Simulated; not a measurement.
input.yaml

```yaml
crystal:
  lattice:
    - [-1.715415088, 1.715415088, 1.715415088]
    - [1.715415088, -1.715415088, 1.715415088]
    - [1.715415088, 1.715415088, -1.715415088]
  atoms:
    - { symbol: Li, position: [0.0, 0.0, 0.0] }
hamiltonian:
  xc: pbe
  pseudopotentials:
    kind: paw
    paw:
      Li: "pseudopotentials/Li.paw"
basis:
  ecutwfc: 420
  fft_grid_basis: typed
kpoints:
  mp_grid: { grid: [13, 13, 13], shift: [0, 0, 0] }
magnetization:
  spin_polarized: false
scf:
  occupations: { method: fermi_dirac, width: 0.1 }
  lower_state_search: "off"
output:
  stress: true
```

Output

```
Engine: dft, x86_64-unknown-linux-gnu
Pseudopotentials: kind: paw
Pseudopotential: Li, paw, valence charge 3, recommended cutoff 420 eV (normal) 
Functional definition: PBE
  parameter kappa = 0.804
  parameter beta = 0.06672455060314922
  exchange = pbe_x(kappa = kappa, mu = beta*pi^2/3)
  correlation = pbe_c(beta = beta)
Crystal: 1 atoms, lattice volume = 20.191 Å³
Basis set: ecut = 420 eV, 381 PW (Γ)
Bands: 6, of which v1, the nominal top of the filled ones, is band 2 counted from 1 (1 counted from 0)
Symmetry: 48 space group operations
Space group: Im-3m (ITA 229), of the structure as read, at distance tolerance 2.7e-5 Å
k-points: 84 of 2197
Non-local potential: Li, projectors of the file, l = 0: 3, l = 1: 2, l = 2: 1
PAW form: soft (Blöchl's): semilocal exchange-correlation on the pseudo side does not see the compensation charge
PAW one-centre angular grid: Li, 110 points (default); XC on 64 Gauss nodes
Initial density: superposition of atomic densities (neutral atoms: chi_scale 0, normalization atom), corrected by the library's trained network
Initial wavefunctions: pseudopotential atomic-orbital guess
Functional: x = pbe(κ = 0.804, μ = 0.2195149727645171), c = pbe(β = 0.06672455060314922)
SCF iter   1: F=—  HF=-204.695064 eV  |F-HF|=—  |Δ(HF+E_count)|=         —  Δρ=1.38e-4  dr2=3.00e-6  ethr=1.77e-3  ⟨swp⟩=4.1  Hψ=3960  notcnv=0
SCF iter   2: F=—  HF=-204.695058 eV  |F-HF|=—  |Δ(HF+E_count)|=   6.22e-6  Δρ=7.04e-5  dr2=7.78e-7  ethr=9.98e-8  ⟨swp⟩=2.1  Hψ=1306  notcnv=0
iter 3 did not close the SCF: its close was put off for the readings that it lacked (scf_convergence_deferred on its scf_iter line)
SCF iter   3: F=-204.695058 eV  HF=-204.695058 eV  |F-HF|=1.93e-9  |Δ(HF+E_count)|=   2.37e-8  Δρ=3.89e-6  dr2=1.42e-9  ethr=2.59e-8  ⟨swp⟩=2.5  Hψ=632  notcnv=0
iter 4 did not close the SCF: its close was put off for the readings that it lacked (scf_convergence_deferred on its scf_iter line)
SCF iter   4: F=-204.695058 eV  HF=-204.695058 eV  |F-HF|=1.34e-10  |Δ(HF+E_count)|=   2.19e-9  Δρ=6.83e-7  dr2=5.05e-11  ethr=4.74e-11  ⟨swp⟩=2.1  Hψ=635  notcnv=0
iter 5 did not close the SCF: its close was put off for the readings that it lacked (scf_convergence_deferred on its scf_iter line)
SCF iter   5: F=-204.695058 eV  HF=-204.695058 eV  |F-HF|=2.84e-13  |Δ(HF+E_count)|=  1.41e-10  Δρ=4.79e-8  dr2=2.98e-13  ethr=1.68e-12  ⟨swp⟩=2.0  Hψ=600  notcnv=0
SCF iter   6: F=-204.695058 eV  HF=-204.695058 eV  |F-HF|=5.68e-14  |Δ(HF+E_count)|=  2.84e-13  Δρ=1.69e-9  dr2=4.60e-16  ethr=1.00e-12  ⟨swp⟩=1.0  Hψ=1252  notcnv=0
SCF 1 converged in 6 iterations: F = -204.695058 eV  dr2 = 4.60e-16
SCF converged after 6 iterations
Free energy (F): -204.695058 eV
Harris-Foulkes:  -204.695058 eV  (|F-HF|=5.68e-14)
Internal energy: -204.679834 eV  (E = F + TS)
E sigma→0 (E₀):  -204.687446 eV
Entropy (-TS):   -0.015224 eV (-15.224 meV/atom)
Fermi energy:    1.067699 eV
--- Per-component energies (eV) ---
  E_band       = -91.259254
  E_kinetic    = 21.222853
  E_local      = -132.043314  (includes V_loc(G=0)·N_el)
  E_nonlocal   = -33.243172
  E_hartree    = 39.204302
  E_xc         = -10.074021
  E_vxc        = -12.968111  (∫ρ·V_xc dr)
  E_paw        = -21.011951  (= ΣΔE_a)
  E_vpaw       = -12.636121  (= ΣTr[D̂ρ^β])
  E_aug_tail   = 0.000006  (compensation charges beyond the density's cutoff)
  E_ewald      = -68.734536
  E_smearing   = -0.015224  (= −TS)
  E_closure    = 0.000000  (closes the sum)
  Σ components = -204.695058   (vs F -204.695058, Δ=0.00e0)
--- Stress (GPa, compression-positive) ---
        0.043359       0.000000      -0.000000
        0.000000       0.043359      -0.000000
       -0.000000       0.000000       0.043359
  P = ⅓ Tr σ = 0.0434 GPa (0.434 kbar)
```

Command:

```sh
dft run input.yaml --threads 1 --pin off --max-ram 3584MiB --backend cpu --events-out ev --progress --plain --runs-dir out
```

On 1 thread of Intel(R) Xeon(R) Platinum 8259CL CPU @ 2.50GHz (Skylake/Cascade Lake) (shared host) this took about 0.99 s of wall time and 0.96 s of CPU time.
